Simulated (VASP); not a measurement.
Runs of VASP 6.6.1 on Li3TaB4. All rows change the cell; the cell of one of them follows. It takes space group Im-3m (No. 229, cubic). The conventional cell has a = 5.371 Å, b = 5.371 Å, c = 5.371 Å, α = 90.00°, β = 90.00°, γ = 90.00°. Li (site symmetry 4/mmm) has 8 B at 2.33 Å as nearest neighbours. Around Ta (site symmetry m-3m) lie 8 B at 2.33 Å. Around B (site symmetry -3m) lie 6 Li at 2.33 Å and 2 Ta at 2.33 Å. The cell was built by a generator and needn't be a form met in nature.

```tsv
task	cell	k mesh	cutoff (eV)	mesh quality	gap on the mesh (eV)	pressure (GPa)	relaxed volume (Å³/atom)
single point	species swapped into the Tl3VS4 type (I-43m, No. 217)	10 × 10 × 10	520	not flagged	none	-	-
single point	species swapped into the Tl3VS4 type (I-43m, No. 217)	4 × 4 × 4	520	coarse	none	-	-
relaxation of cell and atoms	relaxed from: species swapped into the Tl3VS4 type (I-43m, No. 217)	4 × 4 × 4	600	coarse	none	0.2	9.64
relaxation of cell and atoms	relaxed from: species swapped into the Tl3VS4 type (I-43m, No. 217)	10 × 10 × 10	600	not flagged	none	-0.1	(a)
```

Alike in all rows: level PBE; potentials or basis VASP PAW PBE potentials, release 64 (Li_sv, Ta_pv, B); no spin polarisation; smearing gaussian 0.1 eV.

Task: Estimate the missing entries.

Result: (a) 9.70.

Caveats: some runs use coarse meshes; the cutoff is under 1.25 times the usual one of these potentials, so pressure, stress and relaxed cells hold a basis-set (Pulay) error.

A k mesh can miss the band edges, and the runs leave out spin-orbit coupling on Ta.

A gap of «none» marks a metal or a gap under the smearing width.

Wall time of the runs with 8 atoms in the input: PBE single point (2 runs), 13 s to 2.4 min each; PBE cell relaxation (2 runs), 3.5 to 5 min each. They ran on one MPI rank of Intel Xeon 6975P-C (Granite Rapids). Launch command: `mpirun -np 1 vasp_std > vasp.out`. The times give a sense of scale, and aren't a controlled comparison. The hosts were shared with other jobs, which can slow a run.
